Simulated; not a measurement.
## Lattice dynamics at Γ of ZrGe3O8 (rutile sites, Cmmm)

Perturbation theory with PBEsol in a plane-wave code on the PBEsol cell, ground state and force constants on a 4×4×4 mesh. These are computed values for a spin-unpolarised cell that may be hypothetical; none is a measurement.

It is orthorhombic, Cmmm (No. 65); conventional cell a = 6.348 Å, b = 6.491 Å, c = 5.984 Å, 10.27 Å³ an atom. Ge is surrounded by 6 O at 1.90–1.94 Å; Ge is surrounded by 6 O at 1.88–1.98 Å; O is surrounded by 2 Ge at 1.88–1.90 Å and 1 Zr at 2.05 Å; O is surrounded by 3 Ge at 1.93–1.98 Å; Zr is surrounded by 6 O at 2.05–2.07 Å; O is surrounded by 2 Ge at 1.94 Å and 1 Zr at 2.07 Å.

```yaml
crystal:
  lattice:
    - [3.17414, -3.24541, 0.00000]
    - [3.17414, 3.24541, 0.00000]
    - [0.00000, 0.00000, 5.98355]
  atoms:
    - { symbol: Ge, position: [0.50000, 0.50000, 0.24195] }
    - { symbol: Ge, position: [0.00000, 0.00000, 0.00000] }
    - { symbol: O, position: [0.20123, 0.20123, 0.23162] }
    - { symbol: O, position: [0.79877, 0.79877, 0.23162] }
    - { symbol: O, position: [0.69563, 0.30437, 0.00000] }
    - { symbol: O, position: [0.30437, 0.69563, 0.00000] }
    - { symbol: Ge, position: [0.50000, 0.50000, 0.75805] }
    - { symbol: Zr, position: [0.00000, 0.00000, 0.50000] }
    - { symbol: O, position: [0.20123, 0.20123, 0.76838] }
    - { symbol: O, position: [0.79877, 0.79877, 0.76838] }
    - { symbol: O, position: [0.68056, 0.31944, 0.50000] }
    - { symbol: O, position: [0.31944, 0.68056, 0.50000] }
```

Optical modes without the longitudinal term:

| ω (cm⁻¹) | degeneracy | IR intensity, summed over the level ((D/Å)²/amu) |
| --- | --- | --- |
| 48 | 1 | 6.65 |
| 129 | 1 | 0.00 |
| 171 | 1 | 0.31 |
| 172 | 1 | 0.03 |
| 175 | 1 | 0.00 |
| 224 | 1 | 44.34 |
| 249 | 1 | 0.00 |
| 263 | 1 | 13.75 |
| 299 | 1 | 0.00 |
| 299 | 1 | 0.00 |
| 301 | 1 | 0.00 |
| 306 | 1 | 21.76 |
| 330 | 1 | 0.74 |
| 350 | 1 | 8.62 |
| 350 | 1 | 0.00 |
| 351 | 1 | 9.31 |
| 379 | 1 | 0.00 |
| 392 | 1 | 79.92 |
| 424 | 1 | 0.00 |
| 481 | 1 | 0.00 |
| 483 | 1 | 16.30 |
| 520 | 1 | 0.00 |
| 537 | 1 | 11.66 |
| 542 | 1 | 32.82 |
| 552 | 1 | 17.73 |
| 556 | 1 | 1.15 |
| 574 | 1 | 0.00 |
| 600 | 1 | 0.00 |
| 618 | 1 | 26.38 |
| 675 | 1 | 0.00 |
| 688 | 1 | 2.02 |
| 736 | 1 | 0.00 |
| 814 | 1 | 0.00 |

All optical modes at Γ are real, from 48 to 814 cm⁻¹ without the longitudinal term; this says nothing of other wave vectors. The long-range field leaves the highest mode where it is. The program warns that the force constants, and all that is formed from them, aren't settled on this k mesh. Of the real levels 17 are infrared active, the strongest at 392 cm⁻¹.

ε∞: 4.58, 4.68 and 5.13 along x, y and z. With the ions relaxed, ε⁰ is 66, 23 and 16 along x, y and z. Born charges, averaged over directions: Ge +4.31 to +4.41, O -2.41 to -2.17, Zr +5.65 e. The program notes that the ground state's band table doesn't vouch for all the bands that the response reads.

For comparison, on the r2SCAN cell the mean ε∞ is 4.32 with r2SCAN (ground state on 6×6×4; least gap 2.66 eV in its run on 6×6×4 and the special points).

The runs are scalar-relativistic, without spin-orbit coupling.

Timing: 7 timed runs behind this needed 6.2 to 91 s of wall time each (median 14 s), on one NVIDIA H100 GPU, with 2 threads of AMD EPYC 7R13 (Zen 3). For example: PBE band structure (12 atoms), 6.2 s; r2SCAN single point (12 atoms), 7.4 s; r2SCAN relaxation (12 atoms), 14 s; PBE relaxation (12 atoms), 14 s; PBEsol relaxation (12 atoms), 16 s; PBEsol phonon run, 47 s. This isn't a like-for-like benchmark. The hosts were shared with other jobs. The program was a development build.
